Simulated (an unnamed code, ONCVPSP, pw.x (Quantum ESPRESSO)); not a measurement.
## Ta (Z = 73): does the ONCV potential hold in the solid?

tantalum, optimised norm-conserving Vanderbilt (ONCV), made with ONCVPSP 4.0.1.1 (patched build) (PBE, scalar-relativistic). Core [Kr] 4d10 4f14, reference 5s2 5p6 5d3 6s1.5 6p0.5. Waves: 5s+6s: rc 1.80 bohr, ncon 5, nbas 9, qcut 6.8 1/bohr, 2 projectors; 5p+6p: rc 2.10 bohr, ncon 4, nbas 8, qcut 7 1/bohr, 3 projectors, debl 0.8 Ha; 5d: rc 2.55 bohr, ncon 4, nbas 9, qcut 7.3 1/bohr, 2 projectors, debl 1.7 Ha. Local part: polynomial inside 1.72 bohr (lpopt 3, dvloc0 -1 Ha). Core correction: Teter function, fcfact 2.75, rcfact 1.8.

Atomic tests: cutoffs needed: 19 Ha and 22 Ha (the cutoffs (Ha) at which the residual kinetic energy of the hardest occupied pseudo-wave falls to 1 and 0.1 mHa per electron); ghost test: no bound ghost flagged; GHOST(+) flagged for p at 537.8 eV; largest excitation error: -38 meV (all-electron minus pseudo) for 5s2 5p6 5d3 6s0 6p0, out of 4 test configurations.

Crystal test: sc Ta in pw.x 7.5, no spin, 12³ k-points, Fermi–Dirac smearing 0.01 Ry, cutoffs 55/220 Ry. The reference is all-electron LAPW (unnamed code) with the same functional, mesh and smearing; V0 and B0 come from Birch–Murnaghan fits to the pressures at five volumes. Errors are pseudo minus all-electron; Δ is the rms difference of the E(V) curves that follow from these fits, minima aligned, over ±6 % about the mean V0. Mesh and smearing are coarse, so the numbers serve the comparison and aren't converged zero-temperature values; the lattice is a test structure that the element need not adopt.

```json
{"V (Å³/atom)": "19.357", "P all-electron (GPa)": "10.29", "P pseudo (GPa)": "8.96"}
{"V (Å³/atom)": "19.867", "P all-electron (GPa)": "5.78", "P pseudo (GPa)": "4.62"}
{"V (Å³/atom)": "20.376", "P all-electron (GPa)": "1.79", "P pseudo (GPa)": "0.77"}
{"V (Å³/atom)": "20.885", "P all-electron (GPa)": "-1.75", "P pseudo (GPa)": "-2.65"}
{"V (Å³/atom)": "21.395", "P all-electron (GPa)": "-4.87", "P pseudo (GPa)": "-5.68"}
```

All-electron: a0 = 2.742 Å (V0 = 20.63 Å³/atom), B0 = 143.1 GPa.

Pseudopotential: mean pressure error (GPa): -1.05; a0 (Å): 2.736; a0 error (%): -0.23; B0 error (%): -0.8; Δ (meV/atom): 4.5.

Task: At the middle volume, how do free energy and pressure move when the wave cutoff is lowered (ecutrho kept at four times it)?

Result:

```
cutoff (Ry)  shift of F (meV/atom)  shift of P (GPa)
         25                +1926.2            -58.67
         33                 +256.8            -12.39
         44                   +4.6             -0.53
```

The run at the middle volume (84 k-points, 8 iterations) took about 17 s on one core of a shared host (Neoverse-N1, 64 threads, 124 GiB, load 57).
